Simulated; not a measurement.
# PdS2: the cell at several levels of theory

An exercise on one series of results from a longer session: the logs are not shown, and one member is left open.

The runs shown are made with an electronic-structure code. PAW datasets, plane waves, zero pressure. Simulation only: spin-unpolarised, and no claim that this is the phase found in nature.

## Starting point

The sheet's in-plane cell has a = 3.655 Å, b = 3.655 Å (γ = 120.0°), and its outermost atoms lie 2.97 Å apart along the normal. Near Pd stand 6 S at 2.58 Å; near S stand 3 Pd at 2.58 Å.

The structure in full:

```xyz
3
Lattice="3.6554 0.0000 0.0000 -1.8277 3.1656 0.0000 0.0000 0.0000 18.0000" Properties=species:S:1:pos:R:3 pbc="T T F"
Pd    0.0000    0.0000    9.0000
S     0.0000    2.1104   10.4853
S     1.8277    1.0552    7.5147
```
Two periodic directions, a and b.

Set-up of the first run:

Contents of input.yaml:

```yaml
crystal:
  lattice:
    - [3.65537252, 0.0, 0.0]
    - [-1.82768626, 3.1656454626, 0.0]
    - [0.0, 0.0, 18.0]
  atoms:
    - { symbol: Pd, position: [0.0, 0.0, 0.5] }
    - { symbol: S, position: [0.3333333333, 0.6666666667, 0.5825176034] }
    - { symbol: S, position: [0.6666666667, 0.3333333333, 0.4174823966] }
  periodic: [true, true, false]
kpoints:
  mp_grid: { grid: [12, 12, 1] }
hamiltonian:
  xc: pbe
scf:
  occupations: { method: fermi_dirac, width: 0.02 }
relax:
  f_tol: 0.005
  cell: {}
```

Among the steps run: Relaxing with PBE; Relaxation with r2SCAN; Relaxing with PBEsol; LDA: cell and atoms; Relaxing with HSE06.

One table of the session follows, with a row left open; its other results are not shown here.

```
 level  a (Å)  area (Å²/atom)
   PBE  3.552           3.643
r2SCAN  3.513           3.563
PBEsol  3.505           3.547
   LDA  3.478           3.491
 HSE06      ?               ?
```

Estimate the missing values for HSE06.

The run gave: a (Å): 3.498; area (Å²/atom): 3.532. In the column «a (Å)» it lies between LDA (3.478) and PBEsol (3.505).

LDA gives the smallest cell and PBE the largest; they differ by 4.3 % in area, a mean of 2.1 % in length. The meshes differ: PBE 12×12×1, r2SCAN 12×12×1, PBEsol 12×12×1, LDA 12×12×1, HSE06 6×6×1.

Caveats from the session: Warnings in the runs' records: band table not solved further, slab cell height set, xc potential rough in thin density.

Wall times with 3 atoms in the input: LDA relaxation, 19 s; PBEsol relaxation, 21 s; PBE relaxation, 25 s; r2SCAN relaxation, 34 s; HSE06 relaxation, 71 s. They ran on one NVIDIA H100 GPU, with 2 threads of AMD EPYC 7R13 (Zen 3). Each time covers all that its run computed. The hosts were shared, so the times are rough. The program was a development build.
